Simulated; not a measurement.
## Phonon dispersion of InGa₃N₄

Theory: DFT PBE, scalar-relativistic, plane waves, PAW. Settings: 420 eV plane-wave cutoff, Γ-centred 6×6×6 mesh, fixed occupations. No spin polarisation. Phonons by linear response, acoustic sum rule imposed.

The cell, relaxed at this level:
```yaml
crystal:
  lattice:
    - [4.67336, 0.00000, 0.00000]
    - [0.00000, 4.67336, 0.00000]
    - [0.00000, 0.00000, 4.67336]
  atoms:
    - { symbol: In, position: [0.50000, 0.50000, 0.50000] }
    - { symbol: Ga, position: [0.50000, 0.00000, 0.00000] }
    - { symbol: Ga, position: [0.00000, 0.00000, 0.50000] }
    - { symbol: Ga, position: [0.00000, 0.50000, 0.00000] }
    - { symbol: N, position: [0.76415, 0.23585, 0.76415] }
    - { symbol: N, position: [0.76415, 0.76415, 0.23585] }
    - { symbol: N, position: [0.23585, 0.23585, 0.23585] }
    - { symbol: N, position: [0.23585, 0.76415, 0.76415] }
```

The structure comes from a generated guess, relaxed at this level; another structure or a mixture of phases may lie lower.

Force constants from linear response on a 2×2×2 q mesh.

(1) Is the structure dynamically stable on this mesh?

(2) Give the frequencies (cm⁻¹; i marks imaginary ones) at the irreducible q points, in fractions of the reciprocal vectors, the Γ row without the LO field.

Results:

(1) Yes, on this mesh: no mode is imaginary.

(2)
```csv
q,star,frequencies
0.000 0.000 0.000,1,0 0 0 146 146 146 181 181 181 302 302 302 488 488 488 533 533 533 564 564 564 608 608 631
0.000 0.000 -0.500,3,112 112 137 137 154 191 200 209 209 213 265 265 510 510 525 525 567 568 568 577 590 616 637 644
0.000 -0.500 -0.500,3,113 113 133 139 152 191 192 192 242 242 247 262 488 517 517 519 553 565 568 568 613 613 626 635
-0.500 -0.500 -0.500,1,100 100 100 123 123 134 134 134 293 293 293 307 496 496 496 507 507 527 527 527 620 620 620 635
```

Timing: the PBE phonon run behind this took 6 min of wall time on 4 threads of Arm Neoverse V1, with a peak memory of 2.4 GiB. Launch command: `dft run input.yaml --threads 4 --pin off --max-ram 8192MiB --backend cpu --events-out ev --progress --plain --runs-dir out`. The host was shared with other jobs. The program was a development build.
